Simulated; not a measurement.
# BaTiS3: further runs on the relaxed cell

The task here is to estimate one member of a computed series from the others.

Method: DFT PBE, scalar-relativistic, plane waves, PAW.

2 further runs of the same task are left out: 2 set aside as unsound or not needed.

### The structure to begin with

It takes space group P6_3cm (No. 185, hexagonal). Conventional cell: a = 11.777 Å, b = 11.777 Å, c = 5.928 Å, α = 90.00°, β = 90.00°, γ = 120.00°. Ba (site symmetry m) has 9 S at 3.17 to 3.46 Å as nearest neighbours. Around Ti (site symmetry 3) lie 6 S at 2.33 to 2.58 Å. Around Ti (site symmetry 3m) lie 6 S at 2.33 to 2.57 Å. S (site symmetry m) has 2 Ti at 2.33 to 2.57 Å and 1 Ba at 3.17 Å as nearest neighbours. Around S (site symmetry 1) lie 2 Ti at 2.33 to 2.58 Å and 3 Ba at 3.27 to 3.44 Å.

Structure file:

```
Ba Ti S
1.0
    11.77725    0.00000    0.00000
    -5.88863   10.19940    0.00000
     0.00000    0.00000    5.92806
Ba Ti S
6 6 18
Direct
  0.66464 0.00000 0.25275
  0.66464 0.66464 0.75275
  0.00000 0.66464 0.25275
  0.33536 0.00000 0.75275
  0.33536 0.33536 0.25275
  0.00000 0.33536 0.75275
  0.66667 0.33333 0.09613
  0.33333 0.66667 0.59613
  0.33333 0.66667 0.09613
  0.66667 0.33333 0.59613
  0.00000 0.00000 0.88445
  0.00000 0.00000 0.38445
  0.83499 0.00000 0.66735
  0.83499 0.83499 0.16735
  0.00000 0.83499 0.66735
  0.16501 0.00000 0.16735
  0.16501 0.16501 0.66735
  0.00000 0.16501 0.16735
  0.83005 0.32939 0.31165
  0.50066 0.83005 0.81165
  0.67061 0.50066 0.31165
  0.16995 0.67061 0.81165
  0.49934 0.16995 0.31165
  0.32939 0.49934 0.81165
  0.32939 0.83005 0.31165
  0.83005 0.50066 0.81165
  0.50066 0.67061 0.31165
  0.67061 0.16995 0.81165
  0.16995 0.49934 0.31165
  0.49934 0.32939 0.81165
```

This cell was relaxed beforehand with the same method: volume 23.74 Å³/atom, gap on the mesh 0.29 eV.

Set-up of the first run:

input.yaml reads:

```yaml
crystal:
  lattice:
    - [11.7772533764, 0.0, 0.0]
    - [-5.8886266882, 10.1994006108, 0.0]
    - [0.0, 0.0, 5.9280597966]
  atoms:
    - { symbol: Ba, position: [0.6646430062, 0.0, 0.2527494352] }
    - { symbol: Ba, position: [0.6646430062, 0.6646430062, 0.7527494352] }
    - { symbol: Ba, position: [0.0, 0.6646430062, 0.2527494352] }
    - { symbol: Ba, position: [0.3353569938, 0.0, 0.7527494352] }
    - { symbol: Ba, position: [0.3353569938, 0.3353569938, 0.2527494352] }
    - { symbol: Ba, position: [0.0, 0.3353569938, 0.7527494352] }
    - { symbol: Ti, position: [0.6666666667, 0.3333333333, 0.0961334521] }
    - { symbol: Ti, position: [0.3333333333, 0.6666666667, 0.5961334521] }
    - { symbol: Ti, position: [0.3333333333, 0.6666666667, 0.0961334521] }
    - { symbol: Ti, position: [0.6666666667, 0.3333333333, 0.5961334521] }
    - { symbol: Ti, position: [0.0, 0.0, 0.8844530718] }
    - { symbol: Ti, position: [0.0, 0.0, 0.3844530718] }
    - { symbol: S, position: [0.8349888089, 0.0, 0.6673496927] }
    - { symbol: S, position: [0.8349888089, 0.8349888089, 0.1673496927] }
    - { symbol: S, position: [0.0, 0.8349888089, 0.6673496927] }
    - { symbol: S, position: [0.1650111911, 0.0, 0.1673496927] }
    - { symbol: S, position: [0.1650111911, 0.1650111911, 0.6673496927] }
    - { symbol: S, position: [0.0, 0.1650111911, 0.1673496927] }
    - { symbol: S, position: [0.8300480878, 0.3293905672, 0.3116471067] }
    - { symbol: S, position: [0.5006575206, 0.8300480878, 0.8116471067] }
    - { symbol: S, position: [0.6706094328, 0.5006575206, 0.3116471067] }
    - { symbol: S, position: [0.1699519122, 0.6706094328, 0.8116471067] }
    - { symbol: S, position: [0.4993424794, 0.1699519122, 0.3116471067] }
    - { symbol: S, position: [0.3293905672, 0.4993424794, 0.8116471067] }
    - { symbol: S, position: [0.3293905672, 0.8300480878, 0.3116471067] }
    - { symbol: S, position: [0.8300480878, 0.5006575206, 0.8116471067] }
    - { symbol: S, position: [0.5006575206, 0.6706094328, 0.3116471067] }
    - { symbol: S, position: [0.6706094328, 0.1699519122, 0.8116471067] }
    - { symbol: S, position: [0.1699519122, 0.4993424794, 0.3116471067] }
    - { symbol: S, position: [0.4993424794, 0.3293905672, 0.8116471067] }
basis:
  ecutwfc: 420
kpoints:
  mp_grid: { grid: [6, 6, 6] }
hamiltonian:
  xc: pbesol
scf:
  occupations: { method: gaussian, width: 0.01 }
output:
  forces: true
  stress: true
  eigenvalues: true
  write_density: true
  write_potential: true
  elf: true
  volumetric_format: npy
relax:
  adjacent_minimum: "off"
  f_tol: 0.005
  max_steps: 50
  cell: { stress_tol: 0.05 }
```

On the command line:

```sh
> dft run input.yaml --threads 8 --pin off --max-ram 22528MiB --backend cpu --events-out ev --progress --plain --runs-dir out
```

Among the steps run: Relaxing with PBEsol; The cell under PBE+D3(BJ); The cell under LDA; The cell under r2SCAN.

One table of the session follows, with a row left open; its other results are not shown here.

It belongs to the step «Relaxed cells side by side». 

```
functional   a (Å)   b (Å)  c (Å)  volume (Å³/atom)  gap on the mesh (eV)
       PBE  11.777  11.777  5.928             23.74                  0.29
    PBEsol       ?       ?      ?                 ?                     ?
PBE+D3(BJ)  11.557  11.557  5.816             22.42                  0.07
       LDA  11.378  11.378  5.726             21.40                  0.00
    r2SCAN  11.755  11.755  5.912             23.58                  0.40
```

Estimate the missing values for PBEsol.

The run gave: a (Å): 11.516; b (Å): 11.516; c (Å): 5.800; volume (Å³/atom): 22.20; gap on the mesh (eV): 0.02. In the column «a (Å)» it lies between LDA (11.378) and PBE+D3(BJ) (11.557).

Wall-clock times with 30 atoms in the input, where recorded: PBE cell relaxation, 47 s; PBEsol cell relaxation, 2.9 min; LDA cell relaxation, 3.3 min; PBE+D3(BJ) cell relaxation, 3.5 min; r2SCAN cell relaxation, 5.5 min. They ran on 8 threads of AMD EPYC 9R45 (Zen 5). Each time covers all that its run computed. The hosts were shared, so the times are rough. The program was a development build.
